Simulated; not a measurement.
The cell is an ordered 8-atom cell of B4Sb3As on the zincblende lattice (P-4m2); cell and atoms were relaxed with r2SCAN. The symmetry is P-4m2 (No. 115, tetragonal); a = 3.632 Å, c = 10.281 Å in the conventional setting, 16.95 Å³ an atom. As is surrounded by 4 B at 2.15 Å; B is surrounded by 2 As at 2.15 Å and 2 Sb at 2.26 Å; Sb is surrounded by 4 B at 2.25–2.26 Å; B is surrounded by 4 Sb at 2.25 Å; Sb is surrounded by 4 B at 2.25 Å.

```cif
data_structure
_symmetry_space_group_name_H-M 'P-4m2'
_symmetry_Int_Tables_number 115
_cell_length_a 3.6321
_cell_length_b 3.6321
_cell_length_c 10.2807
_cell_angle_alpha 90.000
_cell_angle_beta 90.000
_cell_angle_gamma 90.000
_cell_volume 135.63
loop_
_atom_site_label
_atom_site_type_symbol
_atom_site_symmetry_multiplicity
_atom_site_Wyckoff_symbol
_atom_site_fract_x
_atom_site_fract_y
_atom_site_fract_z
_atom_site_occupancy
As1 As 1 a 0.00000 0.00000 0.00000 1
B1 B 2 g 0.00000 0.50000 0.88814 1
Sb1 Sb 2 f 0.50000 0.50000 0.75808 1
B2 B 2 g 0.50000 0.00000 0.62911 1
Sb2 Sb 1 d 0.00000 0.00000 0.50000 1
```

The questions ask for values computed with an electronic-structure code on this geometry. The calculation is non-magnetic, and the structure need not be a phase that has been made.

Given (8×8×4 mesh): With PBE the valence top lies at Γ and the conduction bottom at Γ–Z (0.70 of the way from Γ), 0.66 eV higher; the smallest vertical gap, at Γ, is 0.67 eV. Least and direct gap differ so little that the kind isn't settled.

Q: What does PBE+SOC give for the gap (8×8×4 mesh)?

A: With PBE+SOC the valence top lies at Γ and the conduction bottom at Γ–Z (0.69 of the way from Γ), 0.57 eV higher; the smallest vertical gap, at Γ, is 0.58 eV. Least and direct gap differ so little that the kind isn't settled. The gap differs by -0.09 eV from PBE's.

Q: Estimate the gap with r2SCAN on 8×8×4.

A: r2SCAN gives an indirect gap of 0.76 eV, from Γ to Γ–Z (0.69 of the way from Γ); the least direct gap is 0.77 eV at Γ. Least and direct gap differ so little that the kind isn't settled. The gap differs by +0.10 eV from PBE's.

Q: How does the gap change from PBE to HSE06 (4×4×2)?

A: HSE06 gives an indirect gap of 1.23 eV, from Γ to Γ–Z (0.69 of the way from Γ); the least direct gap is 1.24 eV at Γ. Least and direct gap differ so little that the kind isn't settled. The gap differs by +0.57 eV from PBE's.

Q: How does the gap change from PBE to PBE0 (4×4×2)?

A: PBE0 gives an indirect gap of 1.91 eV, from Γ to Γ–Z (0.69 of the way from Γ); the least direct gap is 1.93 eV at Γ. Least and direct gap differ so little that the kind isn't settled. The gap differs by +1.25 eV from PBE's.

Q: Roughly how does the cost of the HSE06 run (4×4×2) compare with r2SCAN's (8×8×4)?

A: About 5 times as much (3 core-minutes against 40 core-seconds, on 4 threads of Intel(R) Xeon(R) Platinum 8488C (Sapphire Rapids) (shared host)).

Q: How strongly does the crystal screen a field with clamped ions (r2SCAN)?

A: The electronic dielectric tensor ε∞ is 10.59 along x and y, 10.67 along z. Born charges, averaged over directions: As +0.42, B -1.25 to -0.75, Sb +1.14 to +1.30 e.

Only the levels marked +SOC include spin-orbit coupling.

Where an edge lies off the special points, it is a point of the mesh or the k point where a search put PBE's edge or least direct gap, reused for the other functionals, whose own edges may lie a little apart.

The meshes of the hybrids are coarse, so their gaps aren't converged to the digits shown.
